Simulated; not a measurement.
The calculation used DFT PBE, scalar-relativistic, plane waves, PAW. All cells share a 420 eV cutoff and Γ-centred k meshes spaced at most about 0.3 Å⁻¹ (about 0.25 or finer for metals, 2π included). No spin polarisation.

Each guess is relaxed in cell and atoms at zero pressure, on a coarse mesh first where it starts far from rest and then on a converged one. The steps can't lower the symmetry of the start, but it can rise. Energies are static (0 K, no zero-point motion).

Two unrelaxed guesses for YMg2O2:

A.

```xyz
5
Lattice="3.9428 0.0000 0.0000 0.0000 3.9428 0.0000 0.0000 0.0000 5.3483" Properties=species:S:1:pos:R:3 pbc="T T T"
Y     0.0000    0.0000    0.0000
Mg    0.0000    1.9714    2.6742
Mg    1.9714    0.0000    2.6742
O     1.9714    1.9714    1.2836
O     1.9714    1.9714    4.0647
```

B.

```xyz
5
Lattice="-1.9645 1.9645 4.7882 1.9645 -1.9645 4.7882 1.9645 1.9645 -4.7882" Properties=species:S:1:pos:R:3 pbc="T T T"
Y     0.0000    0.0000    0.0000
Mg    0.0000    0.0000    3.6199
Mg    0.0000    0.0000    5.9566
O     0.0000    1.9645    2.3941
O     1.9645    0.0000    2.3941
```

Task: Where do they end, and which end is lower?

Result: B ends lower, by 286 meV/atom. A: P4/mmm at 16.6 Å³/atom → P4/mmm at 13.7 Å³/atom; B: I4/mmm at 14.8 Å³/atom → I4/mmm at 14.5 Å³/atom. Counting O atoms around Mg and Y (those within 1.25 times the shortest such distance or 1.15 times the sum of covalent radii; the shortest distance is added where it is long for a bond), the end of A has Y 8, Mg 4 and the end of B has Y 8 from 3.1 Å, Mg 4. End of A. Conventional cell: a = 3.529 Å, c = 5.511 Å. Y has 8 O at 2.85 Å and 8 Mg at 3.27 Å; around Mg lie 4 O at 2.23 Å, 4 Mg at 2.50 Å and 4 Y at 3.27 Å; around O lie 4 Mg at 2.23 Å, 2 O at 2.74–2.77 Å and 4 Y at 2.85 Å. End of B. Conventional cell: a = 3.887 Å, c = 9.577 Å. Y is surrounded by 8 O at 3.08 Å and 10 Mg at 3.15–3.20 Å; around Mg lie 4 O at 2.08 Å, 5 Mg at 3.14–3.28 Å and 5 Y at 3.15–3.20 Å; O has 4 Mg at 2.08 Å, 4 O at 2.75 Å and 4 Y at 3.08 Å.

Ends held by symmetry can be saddle points. Neither end is the lowest form computed: that has space group R-3m (No. 166) and lies 0.33 eV/atom below the better end. In I4/mmm, P4/mmm an odd number of electrons in the primitive cell allows no gap without spin; a larger cell or a magnetic state could open one. A magnetic state wasn't ruled out in cells without spin, among them I4/mmm, P4/mmm. Some structure types and database cells were kept out of the candidates from the start, so a known form may be missing.
